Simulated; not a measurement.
Guessed and relaxed cells of Al₅As

The guess for Al₅As was proposed by analogy with related compounds (Pmm2, No. 25). Its size is a guess.

start.cif

```cif
data_structure
_symmetry_space_group_name_H-M 'Pmm2'
_symmetry_Int_Tables_number 25
_cell_length_a 3.9800
_cell_length_b 3.9800
_cell_length_c 13.4000
_cell_angle_alpha 90.000
_cell_angle_beta 90.000
_cell_angle_gamma 90.000
_cell_volume 212.26
loop_
_atom_site_label
_atom_site_type_symbol
_atom_site_symmetry_multiplicity
_atom_site_Wyckoff_symbol
_atom_site_fract_x
_atom_site_fract_y
_atom_site_fract_z
_atom_site_occupancy
Al1 Al 1 b 0.00000 0.50000 0.30600 1
Al2 Al 1 c 0.50000 0.00000 0.10200 1
Al3 Al 1 c 0.50000 0.00000 0.88400 1
Al4 Al 1 b 0.00000 0.50000 0.88400 1
Al5 Al 1 a 0.00000 0.00000 0.45000 1
Al6 Al 1 c 0.50000 0.00000 0.59400 1
Al7 Al 1 d 0.50000 0.50000 0.45000 1
Al8 Al 1 b 0.00000 0.50000 0.59400 1
Al9 Al 1 a 0.00000 0.00000 0.73900 1
Al10 Al 1 d 0.50000 0.50000 0.73900 1
As1 As 1 d 0.50000 0.50000 0.20400 1
As2 As 1 a 0.00000 0.00000 0.00000 1
```

Level of theory: DFT PBE, scalar-relativistic, plane waves, PAW. Cutoff 420 eV, Gaussian smearing, Γ-centred meshes. Cell and atoms relax first on a coarse mesh, the cell is then made exact in the group found at 0.06 to 0.08 Å, and last on a converged mesh; the steps can't lower the symmetry of their start. No spin polarisation.

end.cif

```cif
data_structure
_symmetry_space_group_name_H-M 'Pmm2'
_symmetry_Int_Tables_number 25
_cell_length_a 3.9970
_cell_length_b 4.0344
_cell_length_c 14.3695
_cell_angle_alpha 90.000
_cell_angle_beta 90.000
_cell_angle_gamma 90.000
_cell_volume 231.72
loop_
_atom_site_label
_atom_site_type_symbol
_atom_site_symmetry_multiplicity
_atom_site_Wyckoff_symbol
_atom_site_fract_x
_atom_site_fract_y
_atom_site_fract_z
_atom_site_occupancy
Al1 Al 1 b 0.00000 0.50000 0.31787 1
Al2 Al 1 c 0.50000 0.00000 0.11160 1
Al3 Al 1 c 0.50000 0.00000 0.86487 1
Al4 Al 1 b 0.00000 0.50000 0.88268 1
Al5 Al 1 a 0.00000 0.00000 0.44518 1
Al6 Al 1 c 0.50000 0.00000 0.59010 1
Al7 Al 1 d 0.50000 0.50000 0.45632 1
Al8 Al 1 b 0.00000 0.50000 0.59473 1
Al9 Al 1 a 0.00000 0.00000 0.73006 1
Al10 Al 1 d 0.50000 0.50000 0.73929 1
As1 As 1 d 0.50000 0.50000 0.21061 1
As2 As 1 a 0.00000 0.00000 0.00271 1
```

The symmetry stays Pmm2 (No. 25). The volume per atom grows by 9.2 %, from 17.7 to 19.3 Å³. The shortest distance goes from 2.41 Å (Al–As) to 2.47 Å (Al–As).

```
Volume per atom                           : 19.31 Å³
Density                                   : 3.01 g/cm³
Energy over the elements                  : −0.02 eV/atom
Gap on the 8×8×4 mesh of the 12-atom cell : 0 eV (a metal)
```

Formation energies are uncorrected and refer to the elements' standard structures at the same level. The formation energy is too near zero to say whether this cell lies below the elements.

The last run used Gaussian smearing of 0.10 eV. The k mesh leaves some 4 meV/atom of noise in the energy of each metallic cell. The reference form of As is held partly by dispersion forces, which this level lacks. A later test with randomly moved atoms came back to the same energy, though modes that don't fit the test's cell weren't probed.

Time and hardware: of two of the runs behind this (PBE cell relaxation; inputs of 12 atoms), the shorter needed 3.8 min of wall time and the longer 16 min, on one thread of Intel Xeon at 2.5 GHz (Skylake/Cascade Lake). Launch command: `dft run input.yaml --threads 1 --pin off --max-ram 2560MiB --backend cpu --events-out ev --progress --plain --runs-dir out`. The hosts were shared, and the program was a development build.
